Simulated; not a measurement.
Theory: DFT PBE, scalar-relativistic, plane waves, PAW. Settings: cutoff 420 eV, Γ-centred meshes spaced at most about 0.3 Å⁻¹, and about 0.25 Å⁻¹ or finer for metals (2π included), Gaussian smearing. No spin polarisation.

Each guess is relaxed in cell and atoms at zero pressure, on a coarse mesh first where it starts far from rest and then on a converged one. The steps can't lower the symmetry of the start, but it can rise. Energies are static (0 K, no zero-point motion).

Two unrelaxed guesses for B₃N₂Cl:

Guess 1.

```yaml
crystal:
  lattice:
    - [2.83428, 0.00000, 0.00000]
    - [0.00000, 2.83428, 0.00000]
    - [0.00000, 0.00000, 8.47367]
  atoms:
    - { symbol: B, position: [0.50000, 0.50000, 0.18374] }
    - { symbol: B, position: [0.50000, 0.50000, 0.50000] }
    - { symbol: B, position: [0.50000, 0.50000, 0.81626] }
    - { symbol: N, position: [0.00000, 0.00000, 0.33426] }
    - { symbol: N, position: [0.00000, 0.00000, 0.66574] }
    - { symbol: Cl, position: [0.00000, 0.00000, 0.00000] }
```

Guess 2.

```yaml
crystal:
  lattice:
    - [4.85881, 0.00000, 0.00000]
    - [-2.42941, 4.20786, 0.00000]
    - [0.00000, 0.00000, 3.58250]
  atoms:
    - { symbol: B, position: [0.50000, 0.50000, 0.50000] }
    - { symbol: B, position: [0.50000, 0.00000, 0.50000] }
    - { symbol: B, position: [0.00000, 0.50000, 0.50000] }
    - { symbol: N, position: [0.66667, 0.33333, 0.00000] }
    - { symbol: N, position: [0.33333, 0.66667, 0.00000] }
    - { symbol: Cl, position: [0.00000, 0.00000, 0.00000] }
```

Problem. Do they relax into the same structure? If not, which is lower?

Solution. No. Guess 1 ends lower, by 0.43 eV/atom. Guess 1: P4/mmm at 11.3 Å³/atom → P4/mmm at 12.0 Å³/atom; Guess 2: P6/mmm at 12.2 Å³/atom → P6/mmm at 7.7 Å³/atom. The shortest distance is 1.71 Å (B–N) in the end of guess 1 and 1.83 Å (B–N) in the end of guess 2. The end of guess 1 holds B–B units of three or more atoms (shortest 1.75 Å); in the end of guess 2 the shortest B–B distance is 2.34 Å. End of guess 1. Conventional cell: a = 2.395 Å, c = 12.518 Å. Around B on a site of symmetry 4mm lie 4 N at 1.71 Å and 1 B at 1.75 Å; around N lie 4 B at 1.71 Å; Cl is surrounded by 4 Cl at 2.39 Å; 1 more site not described. End of guess 2. Conventional cell: a = 4.670 Å, c = 2.460 Å. B has 4 N at 1.83 Å, 6 B at 2.34–2.46 Å and 4 Cl at 2.64 Å; N has 6 B at 1.83 Å, 2 N at 2.46 Å, 3 Cl at 2.70 Å and 3 N at 2.70 Å; Cl is surrounded by 2 Cl at 2.46 Å, 12 B at 2.64 Å and 6 N at 2.70 Å.

Ends held by symmetry can be saddle points. Neither end is the lowest form computed: that has space group P-4m2 (No. 115) and lies 0.84 eV/atom below the better end. Even the lowest of the cells shown lies +1.07 eV/atom against the elements. No dispersion correction is applied, so the spacing and binding between layers, chains or molecules are poorly described (P4/mmm), and this can change margins and order among such cells. Some candidate types were left out of the draw beforehand, so a known form may be missing.
